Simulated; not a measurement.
Computed with DFT PBE, scalar-relativistic, plane waves, PAW. All cells share a 420 eV cutoff and Γ-centred k meshes spaced at most about 0.3 Å⁻¹ (about 0.25 or finer for metals, 2π included). No spin polarisation.

These are static total energies at zero pressure.

Compare these two cells of Si6B, each relaxed at this level.

1.

```
Si B
1.0
     5.13189    0.00000    0.00000
     0.00000    5.13189    0.00000
     0.00000    0.00000    4.58972
Si B
6 1
Direct
  0.15931 0.33717 0.30658
  0.84069 0.66283 0.30658
  0.33717 0.84069 0.69342
  0.66283 0.15931 0.69342
  0.50000 0.50000 0.00000
  0.00000 0.00000 0.00000
  0.00000 0.00000 0.50000
```

2.

```
Si B
1.0
     1.86244    1.07528   21.44956
    -1.86244    1.07528   21.44956
     0.00000   -2.15057   21.44956
Si B
12 2
Direct
  0.15999 0.15999 0.15999
  0.12332 0.12332 0.12332
  0.68932 0.68932 0.68932
  0.72624 0.72624 0.72624
  0.44323 0.44323 0.44323
  0.40659 0.40659 0.40659
  0.84001 0.84001 0.84001
  0.87668 0.87668 0.87668
  0.31068 0.31068 0.31068
  0.27376 0.27376 0.27376
  0.55677 0.55677 0.55677
  0.59341 0.59341 0.59341
  0.01314 0.01314 0.01314
  0.98686 0.98686 0.98686
```

Question: Which form is favoured at zero pressure, and by what margin per atom?

Answer: Cell 2 is lower, by 228 meV/atom. Cell 1 has space group P-4 (No. 81), 17.3 Å³/atom and no gap on its mesh; cell 2 has Si and B ordered on diamond sites, space group R-3m (No. 166), 18.4 Å³/atom and no gap. Counting Si atoms around B (those within 1.25 times the shortest such distance or 1.15 times the sum of covalent radii, 1.27 where that leaves under three), cell 1 has B 6 and cell 2 has B 3. Cell 1 holds Si–Si nets (shortest 2.34 Å); cell 2 holds Si–Si nets (shortest 2.32 Å) and B–B pairs (shortest 1.69 Å). The lower one is the more open, so pressure narrows the difference. Even the lower one lies +0.21 eV/atom against the reference forms of the elements (uncorrected), so neither is stable at this level. Both come from invented guesses. The lowest form computed isn't among them: it has Si and B ordered on diamond sites, space group R-3 (No. 148), 17.8 Å³/atom and lies 72 meV/atom below the best shown.

Cells relaxed within their symmetry can be saddle points. Some structure types and database cells were kept out of the candidates from the start, so a known form may be missing.
